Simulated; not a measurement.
Computed with DFT PBE, scalar-relativistic, plane waves, PAW. All cells share a 420 eV cutoff and Γ-centred k meshes spaced about 0.3 Å⁻¹ or finer (0.25 for metals, 2π included). No spin polarisation in the final relaxations.

Temperature and zero-point effects are left out. All come from trial cells, and lower structures may exist.

Question: These unrelaxed guesses for Ta₄Ge₃ are each relaxed within their symmetry. Order them by the energy at which they end, lowest first.
A.

```
CELL_PARAMETERS angstrom
7.40000 0.00000 0.00000
-3.70000 6.40859 0.00000
0.00000 0.00000 5.00000
ATOMIC_POSITIONS crystal
Ta 0.75000 0.75000 0.25000
Ta 0.00000 0.25000 0.25000
Ta 0.25000 0.00000 0.25000
Ta 0.33333 0.66667 0.00000
Ta 0.33333 0.66667 0.50000
Ta 0.25000 0.25000 0.75000
Ta 0.75000 0.00000 0.75000
Ta 0.00000 0.75000 0.75000
Ge 0.00000 0.61000 0.25000
Ge 0.39000 0.39000 0.25000
Ge 0.61000 0.00000 0.25000
Ge 0.39000 0.00000 0.75000
Ge 0.61000 0.61000 0.75000
Ge 0.00000 0.39000 0.75000
```

B.

```
CELL_PARAMETERS angstrom
-3.90500 3.90500 3.90500
3.90500 -3.90500 3.90500
3.90500 3.90500 -3.90500
ATOMIC_POSITIONS crystal
Ta 0.86000 0.50000 0.00000
Ta 0.50000 0.00000 0.36000
Ta 0.50000 0.00000 0.86000
Ta 0.00000 0.36000 0.50000
Ta 0.64000 0.64000 0.64000
Ta 0.00000 0.86000 0.50000
Ta 0.36000 0.50000 0.00000
Ta 0.14000 0.14000 0.14000
Ge 0.12500 0.75000 0.87500
Ge 0.87500 0.12500 0.75000
Ge 0.75000 0.87500 0.12500
Ge 0.25000 0.62500 0.37500
Ge 0.62500 0.37500 0.25000
Ge 0.37500 0.25000 0.62500
```

Answer: B (ends in I-43d, 0 meV/atom), A (ends in P-6c2, 39 meV/atom).

These runs have no spin–orbit coupling, which can matter for Ta. The I-43d cell has imaginary phonons, to 7i cm⁻¹ on its k mesh, which in a cell without a gap can be an artefact. Without a clear test, and held by symmetry: P-6c2.

Some types were kept out of the candidates beforehand, so the set may lack a known form.

Cost: 4 of the runs behind this (PBE cell relaxation; inputs of 14 atoms) needed 45 s to 7.8 min of wall time each, on one thread of Intel Xeon at 2.7 GHz. Launch command: `dft run input.yaml --threads 1 --pin off --max-ram 2560MiB --backend cpu --events-out ev --progress --plain --runs-dir out`. The hosts were shared with other jobs. The program was a development build.
